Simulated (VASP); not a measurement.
Input of a VASP 6.6.1 run:

INCAR

```
PREC     = Accurate       # precision mode
ENCUT    = 520            # plane-wave cutoff, eV
EDIFF    = 1E-7           # SCF threshold, eV
ISMEAR   = 0              # smearing method
SIGMA    = 0.04           # smearing width, eV
LREAL    = F              # projectors in reciprocal space
LASPH    = T              # aspherical terms in the spheres
NELM     = 100            # most SCF steps
ALGO     = Normal         # electronic algorithm
ISIF     = 2              # what is computed and relaxed
LWAVE    = F              # write WAVECAR
LCHARG   = T              # write CHGCAR
LDIPOL   = T            
IDIPOL   = 3            
DIPOL    = 0.5 0.5 0.358
GGA      = PS             # functional
LELF     = T              # ELF
LVHAR    = T            
LVACPOTAV= T            
NBANDS   = 20             # bands
```

Contents of KPOINTS:

```
regular mesh
0
Gamma
  12 12 1
```

POSCAR

```
MoS2
1.0
    3.2341236235      0.0000000000      0.0000000000
   -1.6170618117      2.8008332169      0.0000000000
    0.0000000000      0.0000000000     25.9200000000
S Mo
2 1
Direct
    0.6666666667      0.3333333333      0.2984396365
    0.6666666667      0.3333333333      0.4169642850
    0.3333333333      0.6666666667      0.3577309204
```

Potentials or basis: VASP PAW PBE potentials, release 64 (S, Mo_sv).

Run with:

```console
$ cat potpaw_PBE.64/S/POTCAR potpaw_PBE.64/Mo_sv/POTCAR > POTCAR
$ mpirun -np 1 vasp_std > vasp.out
```

Problem. What does it give for the largest force?

Solution. 0.171 eV/Å.

Problem. Estimate the ionisation potential of the upper face.

Solution. 5.82 eV.

Problem. Predict the band gap on the k mesh.

Solution. 1.24 eV, indirect (least direct gap 1.50 eV).

Forces in eV/Å, atoms in the order of the input:
```
S    0.000  0.000  0.171
S    0.000  0.000 -0.150
Mo   0.000  0.000 -0.022
```

Caveat: the PAW data sets were made with another functional, which shifts forces and pressure a little. Expect the measured gap to be larger: semilocal functionals such as PBEsol lack the derivative discontinuity.

The PBEsol single point behind this (3 atoms in its input) took 2.1 min (wall time) on one MPI rank of Intel Xeon Platinum 8375C (Ice Lake). The host was shared, so the time is rough.
